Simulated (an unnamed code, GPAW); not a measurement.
# SnO with PBE in single-zeta orbitals from a Python script

These are simulated results from GPAW 26.7.0, not measurements. The cell was built from a prototype and was relaxed with r2SCAN in plane waves (unnamed code). It may be hypothetical. It is a single sheet, repeated along a and b, with vacuum along c. All runs are without spin polarisation.

In-plane lattice: a = 3.302 Å, b = 3.302 Å, γ = 120.0°; thickness between the outer nuclei 1.00 Å. Sn is surrounded by 3 O at 2.15 Å; O is surrounded by 3 Sn at 2.15 Å.

The basis is minimal: single zeta, one radial function for each shell that the log's basis lists. It describes the filled bands fairly and the empty ones poorly.

Input script:

```python
import json
from ase import Atoms
from gpaw import GPAW, PW, FermiDirac

atoms = Atoms(['Sn', 'O'],
              cell=[[3.30224254, 0.0, 0.0], [-1.65112127, 2.85982593, 0.0], [0.0, 0.0, 25.8029622]],
              scaled_positions=[[0.333333333, 0.666666667, 0.298493957], [0.666666667, 0.333333333, 0.337091984]],
              pbc=True)
calc = GPAW(mode='lcao', basis='sz(dzp)', h=0.2, xc='PBE', kpts={'size': (6, 6, 1), 'gamma': True},
            occupations=FermiDirac(0.02), maxiter=100, legacy_gpaw=True, txt='gpaw.txt')
atoms.calc = calc
res = {'energy': atoms.get_potential_energy(force_consistent=True)}
res['electrons'] = calc.get_number_of_electrons()
res['k'] = calc.get_ibz_k_points().tolist()
res['levels'] = [calc.get_eigenvalues(kpt=i).tolist() for i in range(len(res['k']))]
points = [[0.0, 0.0, 0.0], [0.5, 0.0, 0.0], [0.333333, 0.333333, 0.0], [0.0, 0.5, 0.0]]
bands = calc.fixed_density(kpts=points, symmetry='off', txt='bands.txt')
res['points'] = [bands.get_eigenvalues(kpt=i).tolist() for i in range(len(points))]
json.dump(res, open('results.json', 'w'))
print('free energy (eV):', round(res['energy'], 5))
```

Command: `python run.py`.

The log gpaw.txt, trimmed of paths, versions and times, then the last line on the terminal. An iter line gives the energy in eV and the logarithms of the changes of orbitals (plane waves alone) and density (c: converged):

```
___ ___ ___ _ _ _
 |   |   |_  | | | |

 | | | | | . | | | |

 |__ |  _|___|_____|  26.7.0
 |___|_|

Input parameters:
  basis: sz(dzp)
  h: 0.2
  kpts: {gamma: True,
         size: (6, 6, 1)}
  maxiter: 100
  mode: lcao
  occupations: {fixmagmom: False,
                name: fermi-dirac,
                width: 0.02}
  xc: PBE

System changes: positions, numbers, cell, pbc, initial_charges, initial_magmoms

Initialize ...

species:
  Sn:
    name:    Tin
    Z:       50.0
    valence: 14
    core:    36
    charge:  0.0  # [|e|]
    compensation charges:
      type: gauss
      rc: 0.38  # [Å]
      lmax: 2
    cutoffs:
      filter: 2.23  # [Å]
      core: 2.35  # [Å]
    projectors
    | kind |    occ | energy [eV] | rcut [Å] |

    |------|--------|-------------|----------|

    |   5s |  2.000 |     -10.538 |    1.201 |

    |   5p |  2.000 |      -3.696 |    1.270 |

    |   4d | 10.000 |     -25.845 |    1.185 |

    |    s |        |      16.674 |    1.201 |

    |    p |        |      23.515 |    1.270 |

    |    d |        |       1.367 |    1.185 |

    LCAO basis set for Sn:
      Name: sz(dzp)
      Number of radial functions: 3
      Number of spherical harmonics: 9
        l=0, rc=7.1250 Bohr: 5s-sz confined orbital
        l=1, rc=9.5469 Bohr: 5p-sz confined orbital
        l=2, rc=4.0625 Bohr: 4d-sz confined orbital
      Number of RI-basis functions 0

  O:
    name:    Oxygen
    Z:       8.0
    valence: 6
    core:    2
    charge:  0.0  # [|e|]
    compensation charges:
      type: gauss
      rc: 0.21  # [Å]
      lmax: 2
    cutoffs:
      filter: 1.17  # [Å]
      core: 0.83  # [Å]
    projectors
    | kind |    occ | energy [eV] | rcut [Å] |

    |------|--------|-------------|----------|

    |   2s |  2.000 |     -23.961 |    0.688 |

    |   2p |  4.000 |      -9.029 |    0.598 |

    |    s |        |       3.251 |    0.688 |

    |    p |        |      18.182 |    0.598 |

    |    d |        |       0.000 |    0.619 |

    LCAO basis set for O:
      Name: sz(dzp)
      Number of radial functions: 2
      Number of spherical harmonics: 4
        l=0, rc=4.3438 Bohr: 2s-sz confined orbital
        l=1, rc=5.3906 Bohr: 2p-sz confined orbital
      Number of RI-basis functions 0

Reference energy: -170051.545608  # eV

Spin-paired calculation

Convergence criteria:
 Maximum [total energy] change in last 3 cyles: 0.0005 eV / valence electron
 Maximum integral of absolute [dens]ity change: 0.0001 electrons / valence electron
 Maximum integral of absolute [eigenst]ate change: 4e-08 eV^2 / valence electron
 Maximum number of scf [iter]ations: 100
 (Square brackets indicate name in SCF output, whereas a 'c' in
 the SCF output indicates the quantity has converged.)

Symmetries present (total): 6

  ( 1  1  0)  ( 1  0  0)  ( 0  1  0)  ( 0 -1  0)  (-1  0  0)  (-1 -1  0)
  ( 0 -1  0)  ( 0  1  0)  (-1 -1  0)  (-1  0  0)  ( 1  1  0)  ( 1  0  0)
  ( 0  0  1)  ( 0  0  1)  ( 0  0  1)  ( 0  0  1)  ( 0  0  1)  ( 0  0  1)

36 k-points: 6 x 6 x 1 Monkhorst-Pack grid + [1/12,1/12,0.000000]
7 k-points in the irreducible part of the Brillouin zone
       k-points in crystal coordinates                weights
   0:     0.00000000    0.00000000    0.00000000          1/36
   1:     0.16666667    0.00000000    0.00000000          6/36
   2:     0.33333333   -0.16666667    0.00000000          6/36
   3:     0.33333333    0.00000000    0.00000000          6/36
   4:     0.33333333    0.33333333    0.00000000          2/36
   5:     0.50000000    0.33333333    0.00000000         12/36
   6:     0.50000000    0.50000000    0.00000000          3/36

Wave functions: LCAO
  Diagonalizer: Serial LAPACK
  Atomic Correction: dense with blas
  Data-type: complex

Occupation numbers: Fermi-Dirac:
  width: 0.0200  # eV

Eigensolver
   LCAO using direct dense diagonalizer

Densities:
  Coarse grid: 16*16*128 grid
  Fine grid: 32*32*256 grid
  Total Charge: 0.000000

Density mixing:
  Method: separate
  Backend: msr1
  Linear mixing parameter: 0.05
  old densities: 10
  Width of damping distribution: 1.1
  Damping of long wavelength oscillations: 20

Hamiltonian:
  XC and Coulomb potentials evaluated on a 32*32*256 grid
  Using the PBE Exchange-Correlation functional
  Interpolation: tri-quintic (5. degree polynomial)
  Poisson solver: FastPoissonSolver using
    Stencil: 8*3+1=25 point O(h^6) finite-difference Laplacian
    FFT axes: [np.int64(0), np.int64(1), np.int64(2)]
    FST axes: []

XC parameters: PBE with 2 nearest neighbor stencil

Total number of cores used: 1

Number of atoms: 2
Number of atomic orbitals: 13
Number of bands in calculation: 13
Number of valence electrons: 20
Bands to converge: occupied
Positions:
   0 Sn    -0.000000    1.906551    7.702028    ( 0.0000,  0.0000,  0.0000)
   1 O      1.651121    0.953275    8.697972    ( 0.0000,  0.0000,  0.0000)

Unit cell:
           periodic     x           y           z      points  spacing
  1. axis:    yes    3.302243    0.000000    0.000000    16     0.1787
  2. axis:    yes   -1.651121    2.859826    0.000000    16     0.1787
  3. axis:    yes    0.000000    0.000000   25.802962   128     0.2016

  Lengths:   3.302243   3.302243  25.802962
  Angles:   90.000000  90.000000 120.000000

Effective grid spacing dv^(1/3) = 0.1952

iter:   1    -9.938869        c
iter:   2    -9.396173        c -1.03
iter:   3    -8.096508        c -1.09
iter:   4    -8.044893        c -1.62
iter:   5    -7.994556        c -1.78
iter:   6    -7.990822        c -2.36
iter:   7    -7.988903c       c -2.52
iter:   8    -7.988889c       c -3.63
iter:   9    -7.988885c       c -3.97
iter:  10    -7.988885c       c -5.16c

Converged after 10 iterations.

Energy contributions relative to reference atoms: (reference = -170051.545608)

Kinetic:        +78.749839
Potential:      -70.743116
External:        +0.000000
XC:             -16.450596
Entropy (-ST):   +0.000000
Local:           +0.454988
SIC:             +0.000000
--------------------------
Free energy:     -7.988885
Extrapolated:    -7.988885

Showing only first 2 kpts
 Kpt  Band  Eigenvalues  Occupancy
  0     8     -5.98691    2.00000
  0     9     -4.23479    2.00000
  0    10     -1.80645    0.00000
  0    11      5.05911    0.00000

  1     8     -6.28333    2.00000
  1     9     -3.93951    2.00000
  1    10     -0.77098    0.00000
  1    11      2.83679    0.00000

Fermi level: -2.82014

Gap: 1.849 eV
Transition (v -> c):
  (s=0, k=4, n=9, [0.33, 0.33, 0.00]) -> (s=0, k=0, n=10, [0.00, 0.00, 0.00])
Direct/indirect transitions are different
Direct gap: 2.308 eV
Transition at: (s=0, k=6, n=9, [0.50, 0.50, 0.00])

free energy (eV): -7.98889
```

The gap in the log is over the mesh alone; results.json adds the listed points. PBE in single-zeta orbitals gives a gap of 1.85 eV. On the same cell, plane-wave PBE (unnamed code, 12×12×1 k points and the special points) gives a gap of 1.63 eV and r2SCAN a gap of 1.88 eV; on shared hosts these took about 7 and 20 core-seconds on the 2-atom cell. Spin-orbit coupling, left out in all these runs, can cut or reorder the gap by tenths of an eV, up to about 1 eV with Pb or Bi.

No spin-orbit coupling is included; it can move band edges with weight on the heavy atoms by tenths of an eV.
